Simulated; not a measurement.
Computed with DFT PBE, scalar-relativistic, plane waves, PAW, and for the lanthanide a 4f-in-core norm-conserving potential. All cells share a 770 eV cutoff and Γ-centred k meshes spaced at most about 0.3 Å⁻¹ (about 0.25 or finer for metals, 2π included). No spin polarisation.

These are static total energies at zero pressure.

Task: Order these relaxed structures of Er₄Cl by energy, lowest first, with the energy over the lowest of them.
A.

```
Er Cl
1.0
    -3.31305    3.31305    3.31305
     3.31305   -3.31305    3.31305
     3.31305    3.31305   -3.31305
Er Cl
4 1
Direct
  0.50000 0.50000 0.50000
  0.50000 0.00000 0.00000
  0.00000 0.00000 0.50000
  0.00000 0.50000 0.00000
  0.00000 0.00000 0.00000
```

B.

```
Er Cl
1.0
     5.07691    0.00000    0.00000
    -2.53846    4.39673    0.00000
     0.00000    0.00000    8.79531
Er Cl
4 1
Direct
  0.33333 0.66667 0.00000
  0.66667 0.33333 0.00000
  0.00000 0.00000 0.71900
  0.00000 0.00000 0.28100
  0.00000 0.00000 0.00000
```

Result: A (0 meV/atom), B (414 meV/atom). Forms: A Im-3m; B P6/mmm. Counting Er atoms around Cl (those within 1.25 times the shortest such distance or 1.15 times the sum of covalent radii, 1.27 where that leaves under three; a plus sign parts nearer from farther groups): A has Cl 8; B has Cl 2+6. Both come from invented guesses. The lowest form computed isn't among them: it has space group Pm-3m (No. 221), 28.0 Å³/atom and lies 0.58 eV/atom below the best shown. Even the lowest of the cells shown lies +0.16 eV/atom against the elements.

Cells relaxed within their symmetry can be saddle points. Some structure types and database cells were kept out of the candidates from the start, so a known form may be missing.

The lanthanide is trivalent by construction, without f bands, f moments or other valences. The reference runs of the other elements, and any phases without the lanthanide, used 420 eV, which shifts energies against them by under 10 meV/atom. The lanthanide's reference is the lowest of its hcp, dhcp and fcc cells.
